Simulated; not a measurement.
The calculation used an electronic-structure code, DFT PBE, scalar-relativistic, plane waves, PAW. All cells share a 420 eV cutoff and Γ-centred k meshes spaced at most about 0.3 Å⁻¹ (about 0.25 or finer for metals, 2π included). No spin polarisation.

All energies are static (0 K, no zero-point motion).

Compare these two cells of AlInAsP₃, each relaxed at this level.

A. Space group P-6m2 (No. 187), hexagonal, a = 5.194 Å, c = 5.196 Å. Al has 6 P at 2.89 Å, 3 As at 3.00 Å and 3 In at 3.00 Å; around In lie 3 As at 3.00 Å, 3 Al at 3.00 Å and 6 P at 3.12 Å; P has 2 P at 2.19 Å, 2 Al at 2.89 Å, 2 P at 3.00 Å and 2 In at 3.12 Å; around As lie 3 In at 3.00 Å and 3 Al at 3.00 Å.

B. Space group P4mm (No. 99), tetragonal, a = 3.426 Å, c = 10.180 Å. Around Al lie 1 P at 2.42 Å and 4 In at 3.00 Å; In is surrounded by 4 Al at 3.00 Å, 1 P at 3.37 Å, 4 In at 3.43 Å and 4 As at 3.54 Å; around P on its first site lie 1 Al at 2.42 Å and 4 P at 2.45 Å; P on its second site has 1 P at 2.26 Å and 4 P at 2.45 Å; As has 4 P at 2.55 Å, 1 P at 3.40 Å, 4 As at 3.43 Å and 4 In at 3.54 Å; 1 more site not described.

Task: Which form is favoured at zero pressure, and by what margin per atom?

Result: B is lower, by 153 meV/atom. A has space group P-6m2 (No. 187), 20.2 Å³/atom and no gap on its mesh; B has space group P4mm (No. 99), 19.9 Å³/atom and no gap. The shortest distance is 2.19 Å (P–P) in A and 2.26 Å (P–P) in B. A holds P–P units of three or more atoms (shortest 2.19 Å); B holds P–P nets (shortest 2.26 Å). Even the lower one lies +0.19 eV/atom against the reference forms of the elements (uncorrected), so neither is stable at this level. Both come from invented guesses.

Cells relaxed within their symmetry can be saddle points.
